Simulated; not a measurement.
Computed with DFT PBE, scalar-relativistic, plane waves, PAW. Several structures of ScIn3N2 were relaxed, and the powder pattern of one of them was computed from 10° to 70° in 2θ (λ = 1.5406 Å; lines under 1 % are left out).

Cu Kα1 powder pattern (kinematic, no thermal factors).
```tsv
2θ (°)	relative intensity
15.65	6
23.57	14
31.60	37
32.23	73
35.10	100
39.48	45
45.02	7
51.42	21
55.56	30
56.91	3
58.10	1
58.56	25
61.17	6
65.34	26
65.70	9
65.98	4
66.35	4
67.44	14
```

Question: Which structure gives it?
A.

```cif
data_structure
_symmetry_space_group_name_H-M 'P-3m1'
_symmetry_Int_Tables_number 164
_cell_length_a 3.3055
_cell_length_b 3.3055
_cell_length_c 11.3168
_cell_angle_alpha 90.000
_cell_angle_beta 90.000
_cell_angle_gamma 120.000
_cell_volume 107.08
loop_
_atom_site_label
_atom_site_type_symbol
_atom_site_symmetry_multiplicity
_atom_site_Wyckoff_symbol
_atom_site_fract_x
_atom_site_fract_y
_atom_site_fract_z
_atom_site_occupancy
Sc1 Sc 1 a 0.00000 0.00000 0.00000 1
In1 In 2 d 0.66667 0.33333 0.23446 1
In2 In 1 b 0.00000 0.00000 0.50000 1
N1 N 2 d 0.66667 0.33333 0.89148 1
```

B.

```cif
data_structure
_symmetry_space_group_name_H-M 'P4/mmm'
_symmetry_Int_Tables_number 123
_cell_length_a 3.0741
_cell_length_b 3.0741
_cell_length_c 14.3701
_cell_angle_alpha 90.000
_cell_angle_beta 90.000
_cell_angle_gamma 90.000
_cell_volume 135.80
loop_
_atom_site_label
_atom_site_type_symbol
_atom_site_symmetry_multiplicity
_atom_site_Wyckoff_symbol
_atom_site_fract_x
_atom_site_fract_y
_atom_site_fract_z
_atom_site_occupancy
Sc1 Sc 1 b 0.00000 0.00000 0.50000 1
In1 In 1 a 0.00000 0.00000 0.00000 1
In2 In 2 g 0.00000 0.00000 0.74076 1
N1 N 1 c 0.50000 0.50000 0.00000 1
N2 N 1 d 0.50000 0.50000 0.50000 1
```

C.

```cif
data_structure
_symmetry_space_group_name_H-M 'P3m1'
_symmetry_Int_Tables_number 156
_cell_length_a 3.3830
_cell_length_b 3.3830
_cell_length_c 11.5860
_cell_angle_alpha 90.000
_cell_angle_beta 90.000
_cell_angle_gamma 120.000
_cell_volume 114.83
loop_
_atom_site_label
_atom_site_type_symbol
_atom_site_symmetry_multiplicity
_atom_site_Wyckoff_symbol
_atom_site_fract_x
_atom_site_fract_y
_atom_site_fract_z
_atom_site_occupancy
Sc1 Sc 1 b 0.33333 0.66667 0.76767 1
In1 In 1 c 0.66667 0.33333 0.52131 1
In2 In 1 c 0.66667 0.33333 0.00517 1
In3 In 1 b 0.33333 0.66667 0.24308 1
N1 N 1 a 0.00000 0.00000 0.70827 1
N2 N 1 a 0.00000 0.00000 0.11677 1
```

Answer: A. Its strongest line, at 2θ = 35.10°, has d = λ/(2 sin θ) = 2.554 Å and is the (1 0 2) reflection of the conventional P-3m1 cell with a = 3.305 Å, c = 11.317 Å. The others have their strongest lines at 29.0° (B); 34.3° (C).

The cells needn't be stable.
